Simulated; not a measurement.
Relaxing CaPd2

Theory: DFT PBE, scalar-relativistic, plane waves, PAW. Cutoff 420 eV, Γ-centred k mesh, Gaussian smearing, no spin polarisation in the final step.

The start puts CaPd2 on the sites of a reported Cr2B cell (I4/mcm, No. 140), with Ca in place of B, Pd in place of Cr, at a guessed volume.

```
CELL_PARAMETERS angstrom
-3.24818 3.24818 2.70379
3.24818 -3.24818 2.70379
3.24818 3.24818 -2.70379
ATOMIC_POSITIONS crystal
Ca 0.25000 0.25000 0.00000
Ca 0.75000 0.75000 0.00000
Pd 0.66700 0.16700 0.83400
Pd 0.16700 0.33300 0.50000
Pd 0.33300 0.83300 0.16600
Pd 0.83300 0.66700 0.50000
```

Cell and atoms relax at zero pressure; the relaxation can't lower the symmetry of the start. After a coarse first stage the cell is made exact in the group found at 0.06 Å.

The zero of energy is the elements' standard structures at the same level; no fitted shifts are applied.

Task: What does it relax into?

Result: It keeps I4/mcm (No. 140), but not the shape of the type it started on. Conventional cell: a = 5.286 Å, c = 9.094 Å. Around Ca lie 8 Pd at 2.99 Å; around Pd lie 5 Pd at 2.71–2.74 Å and 4 Ca at 2.99 Å.

```xyz
6
Lattice="-2.6428 2.6428 4.5468 2.6428 -2.6428 4.5468 2.6428 2.6428 -4.5468" Properties=species:S:1:pos:R:3 pbc="T T T"
Ca    0.0000    0.0000    2.2734
Ca    0.0000    0.0000    6.8203
Pd    0.9581    3.6009    0.0000
Pd    1.6847    0.9581    0.0000
Pd    1.6847   -0.9581    4.5468
Pd    0.9581    1.6847    4.5468
```

Task: What are its volume, energy, density and gap?

Result: The volume per atom is 21.17 Å³ and the density is 6.61 g/cm³. The energy over the elements is -0.54 eV/atom and the gap on the 10×10×10 mesh is 0 eV (a metal).

The final run used a 10×10×10 mesh on its 6-atom cell and 0.10 eV smearing. For metals, differences of a few meV/atom aren't resolved. Symmetry constrained the relaxation, so the result can be a saddle point.

Cost: 4 runs of about 4.9 core-minutes in all, on Arm Neoverse V1 (shared hosts).